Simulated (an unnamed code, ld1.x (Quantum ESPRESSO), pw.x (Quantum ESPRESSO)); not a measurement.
# From atom to crystal: TM potential for carbon (C)

C (Z = 6), norm-conserving Troullier–Martins (Kleinman–Bylander form), made with ld1.x (Quantum ESPRESSO) 7.5 (LDA (PW92), scalar-relativistic). Core [He], reference 2s2 2p2. Waves: 2s (bound): rc 0.90 bohr; 2p (bound): rc 1.85 bohr; 3d channel at 0.35 Ry: rc 1.75 bohr. Local part: all-electron potential smoothed inside 1.05 bohr (lloc = -2). Core correction: Bessel-smoothed model core inside 0.55 bohr.

Crystal test: fcc C in pw.x 7.5, no spin, 18³ k-points, Fermi–Dirac smearing 0.01 Ry, cutoffs 135/540 Ry. The reference is all-electron LAPW (unnamed code) with the same functional, mesh and smearing; V0 and B0 come from Birch–Murnaghan fits to the pressures at five volumes. Errors are pseudo minus all-electron; Δ is the rms difference of the E(V) curves that follow from these fits, minima aligned, over ±6 % about the mean V0. Mesh and smearing are coarse, so the numbers serve the comparison and aren't converged zero-temperature values; the lattice is a test structure that the element need not adopt.

```csv
V (Å³/atom),P all-electron (GPa),P pseudo (GPa)
6.669,5.47,6.06
6.845,0.53,1.12
7.020,-3.87,-3.28
7.196,-7.78,-7.21
7.371,-11.27,-10.71
```

All-electron: a0 = 3.017 Å (V0 = 6.86 Å³/atom), B0 = 179.7 GPa.

Pseudopotential: mean pressure error (GPa): +0.58; a0 (Å): 3.020; a0 error (%): +0.11; B0 error (%): -1.1; Δ (meV/atom): 0.9.

Problem. At the middle volume, how do free energy and pressure move when the wave cutoff is lowered (ecutrho kept at four times it)?

Solution.

```tsv
cutoff (Ry)	shift of F (meV/atom)	shift of P (GPa)
61	+98.7	-2.74
81	+37.1	-3.20
108	+2.1	-0.51
```

Input at the middle volume:

```
&control
  calculation='scf', prefix='x', pseudo_dir='./', outdir='./tmp', tstress=.true., disk_io='low'
/
&system
  ibrav=0, nat=1, ntyp=1, ecutwfc=135, ecutrho=540, nbnd=9,
  occupations='smearing', smearing='fd', degauss=0.01
/
&electrons
  conv_thr=1e-09, mixing_beta=0.4, electron_maxstep=70
/
ATOMIC_SPECIES
C 1.0 C.UPF
CELL_PARAMETERS angstrom
  0.00000000 1.51973911 1.51973911
  1.51973911 0.00000000 1.51973911
  1.51973911 1.51973911 0.00000000
ATOMIC_POSITIONS crystal
C 0.0000 0.0000 0.0000
K_POINTS automatic
18 18 18 0 0 0
```

```bash
pw.x < C.scf.in > C.scf.out
```

Lines of the output:

```
Message from routine setup:
     using ibrav=0 with symmetry is DISCOURAGED, use correct ibrav instead
     lattice parameter (alat)  =       4.0615  a.u.
     unit-cell volume          =      47.3733 (a.u.)^3
     number of electrons       =         4.00
     number of Kohn-Sham states=            9
     kinetic-energy cutoff     =     135.0000  Ry
     charge density cutoff     =     540.0000  Ry
     scf convergence threshold =      1.0E-09
     Exchange-correlation= PW
     number of k points=   195  Fermi-Dirac smearing, width (Ry)=  0.0100
     iteration #  1     ecut=   135.00 Ry     beta= 0.40
     total energy              =     -13.13799200 Ry
     estimated scf accuracy    <       0.00053326 Ry
     iteration #  2     ecut=   135.00 Ry     beta= 0.40
     total energy              =     -13.13796603 Ry
     estimated scf accuracy    <       0.00016738 Ry
     iteration #  3     ecut=   135.00 Ry     beta= 0.40
     total energy              =     -13.13797307 Ry
     estimated scf accuracy    <       0.00000266 Ry
     iteration #  4     ecut=   135.00 Ry     beta= 0.40
     the Fermi energy is    10.9646 ev
!    total energy              =     -13.13797320 Ry
     estimated scf accuracy    <          5.2E-10 Ry
     smearing contrib. (-TS)   =      -0.00172643 Ry
     The total energy is F=E-TS. E is the sum of the following terms:
     one-electron contribution =       4.68696741 Ry
     hartree contribution      =       0.35876069 Ry
     xc contribution           =      -5.41028526 Ry
     ewald contribution        =     -12.77168961 Ry
     convergence has been achieved in   4 iterations
          total   stress  (Ry/bohr**3)                   (kbar)     P=      -32.84
```

The run at the middle volume (195 k-points, 4 iterations) took about 10 s on one core of a shared host (Neoverse-V2, 96 threads, 742 GiB, load 60).
